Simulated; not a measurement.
# A Se vacancy in rocksalt PbSe, 63 atoms, charge +1

All numbers come from an electronic-structure code (PAW, plane waves, no spin–orbit coupling) at the single k point (¼, ¼, ¼) without its symmetry partners. The atoms were relaxed with PBEsol in a fixed cell; other functionals are single points on those atoms unless said otherwise. The valence top and gap of the host come from the perfect supercell at Γ, which can miss a band edge that doesn't fold there, PBEsol gap 0.11 eV, r²SCAN gap 0.52 eV. The charge correction uses an assumed dielectric constant of 210.

Relaxed structure:

```xyz
63
Lattice="12.2000 0.0000 0.0000 0.0000 12.2000 0.0000 0.0000 0.0000 12.2000" Properties=species:S:1:pos:R:3 pbc="T T T"
Se    3.0540   12.1983    0.0075
Se    3.0525    0.0089    6.1085
Se    3.0517    6.0989   12.1896
Se    9.1530    0.0034    0.0049
Se    9.1519    0.0030    6.1051
Se    9.1516    6.1037    0.0071
Se    9.1689    6.1034    6.1060
Se    0.0000    3.0473   12.1875
Se   12.1899    3.0407    6.0857
Se    0.0141    9.1429    0.0041
Se    0.0334    9.1237    6.1061
Se    6.0926    3.0607    0.0052
Se    6.0731    3.0869    6.1049
Se    6.1066    9.1573    0.0230
Se    6.1167    9.1679    6.1250
Se   12.1983   12.1807    3.0521
Se    0.0152    0.0023    9.1448
Se   12.1909    6.0776    3.0408
Se    0.0327    6.1016    9.1245
Se    6.0926    0.0029    3.0679
Se    6.1089    0.0233    9.1619
Se    6.0753    6.1024    3.0817
Se    6.1171    6.1275    9.1649
Se    3.0318    3.0371    3.0406
Se    3.0510    3.0788    9.1226
Se    3.0561    9.1197    3.0851
Se    3.0728    9.1622    9.1683
Se    9.1327    3.0506    3.0544
Se    9.1507    3.0647    9.1485
Se    9.1551    9.1442    3.0652
Se    9.1705    9.1597    9.1566
Pb   12.1944   12.1926   12.1913
Pb   12.1714   12.1779    6.0943
Pb   12.1747    6.0954   12.1796
Pb   12.1718    6.0609    6.0691
Pb    6.1119    0.0099    0.0143
Pb    6.1260    0.0348    6.1144
Pb    6.1319    6.1122    0.0288
Pb    6.1808    6.1527    6.1409
Pb    3.0455    3.0208   12.1730
Pb    3.0035    3.0076    6.0653
Pb    3.0598    9.1759    0.0340
Pb    3.0946    9.2196    6.1530
Pb    9.1407    3.0445   12.1997
Pb    9.1212    3.0295    6.1025
Pb    9.1670    9.1652    0.0140
Pb    9.1814    9.1824    6.1088
Pb    3.0424   12.1712    3.0292
Pb    3.0631    0.0255    9.1814
Pb    3.0115    6.0517    2.9736
Pb    3.0854    6.1371    9.1893
Pb    9.1394   12.1938    3.0447
Pb    9.1640    0.0129    9.1618
Pb    9.1281    6.0962    3.0280
Pb    9.1772    6.1076    9.1842
Pb   12.1652    3.0152    3.0220
Pb   12.1956    3.0460    9.1456
Pb    0.0003    9.1391    3.0506
Pb    0.0128    9.1581    9.1586
Pb    6.0879    3.0467    3.0495
Pb    6.1067    3.0692    9.1600
Pb    6.1113    9.1610    3.0657
Pb    6.1377    9.1872    9.1889
```

Chemical potentials μ are those of reference phases of the elements at zero temperature by the same functional (the usual solids, diamond for C, grey Sn, and the molecules H2, N2, O2, F2, Cl2, Br2 and S8).

```
functional  E(defect) − E(host) − Σ nμ + q·E_VBM (eV)  monopole (eV)  alignment (eV)  formation energy at E_F = VBM (eV)  moment (μB)             wall time, shared host
    PBEsol                                       2.22           0.01           -0.19                                2.04          1.0  13 s on NVIDIA GB300 (relaxation)
    r²SCAN                                       2.40           0.01           -0.19                                2.22          1.0               19 s on NVIDIA GB300
```

Q: How does the monopole term follow by hand for this cubic cell?

A: q²·α·e²/(4πε₀)/(2εL) with the Madelung constant α = 2.837 and e²/4πε₀ = 14.40 eV·Å: 1 × 2.837 × 14.40 / (2 × 210 × 12.200) = 0.01 eV.

r²SCAN one-electron levels near the gap (the ten most localised at most), from the host's valence top, not corrected for the charge's images:

```
level (eV)  spin  filling  atoms sharing it  element of the atom with most weight
     -0.04    up     1.00              13.2                                    Pb
      0.29  down     0.00              12.7                                    Pb
```

All elements are taken at their own reference at once; growth conditions shift these energies, within the limits that competing phases set.

One k point and a cell of this size can leave errors of several tenths of an eV in such numbers.
